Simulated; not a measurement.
**Calculated electric field gradients for SiH8N2F6 with one atom moved**

The cell is a structure deposited in the COD, relaxed with PBE at fixed cell and then changed (atom 9 (H) moved by 0.10 Å).

```
Si H N F
1.0
     5.89550    0.00000    0.00000
    -2.94775    5.10565    0.00000
     0.00000    0.00000    9.59900
Si H N F
2 16 4 12
Cartesian
  0.0000 3.4038 2.3383
  2.9477 1.7019 7.1378
  2.9477 0.7302 3.8723
  0.8415 2.9179 8.6718
  3.7892 2.1877 3.8723
  0.0000 4.3754 8.6718
  2.1063 2.1877 3.8723
  -0.8415 2.9179 8.6718
  2.1047 4.6189 5.4189
  2.9477 4.1322 0.5194
  -2.1047 4.6189 5.3189
  0.8430 0.4867 0.5194
  0.0000 0.9734 5.3189
  5.0525 0.4867 0.5194
  2.9477 1.7019 2.5075
  0.0000 3.4038 7.3070
  0.0000 0.0000 6.6828
  0.0000 0.0000 1.8833
  2.9477 1.7019 3.5349
  0.0000 3.4038 8.3344
  0.0000 0.0000 5.6544
  0.0000 0.0000 0.8549
  -1.2160 2.7017 1.3521
  2.9477 0.2978 6.1516
  1.2160 2.7017 1.3521
  4.1637 2.4039 6.1516
  0.0000 4.8078 1.3521
  1.7318 2.4039 6.1516
  0.0000 1.9968 3.3384
  4.1662 0.9984 8.1379
  1.2185 4.1073 3.3384
  2.9477 3.1089 8.1379
  -1.2185 4.1073 3.3384
  1.7293 0.9984 8.1379
```

Sites (sets of like atoms) are named by element and the number of their first atom in this list.

Method: Kohn–Sham DFT, PBE, plane waves and PAW, scalar-relativistic, 420 eV cutoff, Γ-centred 4×4×3 k-points, Fermi–Dirac smearing 0.02 eV.

V_zz is the principal component of the electric field gradient with the largest magnitude, η = (V_xx − V_yy)/V_zz and C_Q = eQV_zz/h.

2H: I = 1, Q = 2.858 mb; ¹⁴N: I = 1, Q = 20.44 mb. Quadrupole moments are those of Pyykkö's year-2017 table.

(1) Which values are expected at the nuclei?

Results:

(1) 

```tsv
site	atoms (order as listed)	first shell	V_zz (10²¹ V/m²)	η	C_Q (MHz)
Si1	1	6 F at 1.72–1.73 Å	-0.041	0.29	–
Si2	2	6 F at 1.72–1.73 Å	-0.018	0.28	–
H3	3, 5, 7	1 N at 1.03 Å; also 2 F at 2.18 Å	3.08	0.01	0.213
H4	4, 6, 8	1 N at 1.03 Å; also 2 F at 2.18 Å	3.08	0.01	0.213
H9	9	1 N at 1.00 Å; also 1 F at 2.32 Å	3.74	0.00	0.258
H10	10, 12, 14	1 N at 1.03 Å; also 1 F at 2.23 Å	3.08	0.01	0.213
H11	11, 13	1 N at 1.03 Å; also 1 F at 2.23 Å	3.08	0.02	0.213
H15	15	1 N at 1.03 Å; also 3 F at 2.31 Å	3.15	0.00	0.218
H16	16	1 N at 1.03 Å; also 3 F at 2.31 Å	3.15	0.00	0.218
H17	17	1 N at 1.03 Å	3.15	0.00	0.218
H18	18	1 N at 1.03 Å	3.14	0.00	0.217
N19	19	4 H at 1.03 Å	0.098	0.18	0.049
N20	20	4 H at 1.03 Å	0.10	0.03	0.052
N21	21	4 H at 1.00–1.03 Å	-0.51	0.94	-0.252
N22	22	4 H at 1.03 Å	0.13	0.02	0.063
F23	23	1 Si at 1.72 Å	11.83	0.01	–
F24	24, 28	1 Si at 1.72 Å	11.80	0.01	–
F25	25, 27	1 Si at 1.72 Å	11.82	0.01	–
F26	26	1 Si at 1.72 Å	11.84	0.00	–
F29	29, 33	1 Si at 1.73 Å	11.85	0.09	–
F30	30, 32	1 Si at 1.73 Å	11.85	0.09	–
F31	31	1 Si at 1.73 Å	11.79	0.10	–
F34	34	1 Si at 1.73 Å	11.89	0.10	–
```

At H3, H4, H9, H10, H11 and H15 and others V_zz points along its bond to N (within 1°) in each case. At F23, F24, F25, F26, F29 and F30 and others V_zz points along its bond to Si (within 1°) in each case.

Si, F have no stable isotope with a ground-state quadrupole moment in the table, so no C_Q is given.

The lattice is static: at room temperature ammonium may turn and average the couplings of its hydrogen. The atoms aren't relaxed after the move (largest force 1.3 eV/Å). Where η is near 1 the sign of V_zz means little.

The run behind this (34 atoms in its input) took 52 s (wall time) on one thread of Intel Xeon Platinum 8488C (Sapphire Rapids). The command was `dft run input.yaml --threads 1 --pin off --max-ram 3072MiB --backend cpu --events-out ev --progress --plain --runs-dir out`. The host was shared, and the program was a development build.
